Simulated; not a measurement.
MoPt$_{2}$, a slab in vacuum

```
Pt Mo
1.0
     3.85338    0.00000    0.00000
    -2.08668   -4.23873    0.00000
     0.00000    0.00000   26.52322
Pt Mo
8 4
Direct
  0.44742 0.84781 0.39387
  0.63335 0.11274 0.49126
  0.68717 0.29995 0.58148
  0.85511 0.52509 0.67953
  0.66752 0.42840 0.35575
  0.82370 0.62115 0.45855
  0.94648 0.83999 0.55556
  0.10919 0.07050 0.65236
  0.99939 0.01073 0.32047
  0.12523 0.25268 0.42812
  0.26435 0.45285 0.52516
  0.35791 0.66508 0.61945
```

Method: PBEsol, dipole correction along c with an applied field of 0.033 V/Å, no spin polarisation; PAW, plane waves to 420 eV, 5×4×1 (shifted by 0.5, 0.5, 0 steps) mesh, gaussian occupations (width 0.1948 eV), atoms fixed.

Q: What happens at the Fermi level?

A: It is a metal, with about 11 states/eV a cell as the mean within 0.25 eV of the Fermi level, mostly Mo d (52 %) and Pt d (35 %).

Q: Which atom feels the largest force, and which way?

A: The largest is on Pt2: 9.28 eV/Å, components (-3.83, 8.41, 0.90). It makes 144° with the line to a nearest neighbour, Pt6 at 2.35 Å, pointing away from it.

Q: What do density and ELF say about some of the short contacts?

A: Pt–Pt at 2.35 Å: least valence density 0.84 e/Å³ and ELF 0.31 there. Pt–Mo at 2.37 Å: least valence density 0.78 e/Å³ and ELF 0.33 there. Mo–Mo at 2.66 Å: least valence density 0.47 e/Å³ and ELF 0.39 there. Both are smooth PAW fields, read partly inside the augmentation spheres.

Origin: a slab in vacuum, so it need not be a known compound. Caveats: the exchange-correlation potential is rough where the density is thin; the k mesh is coarse if the cell is a metal; atoms or cell far from equilibrium; wide smearing; stress is the mean over slab and vacuum.

Timing: the run behind this (12 atoms in its input) took 96 s on 2 threads (processor not recorded). The program was a development build.
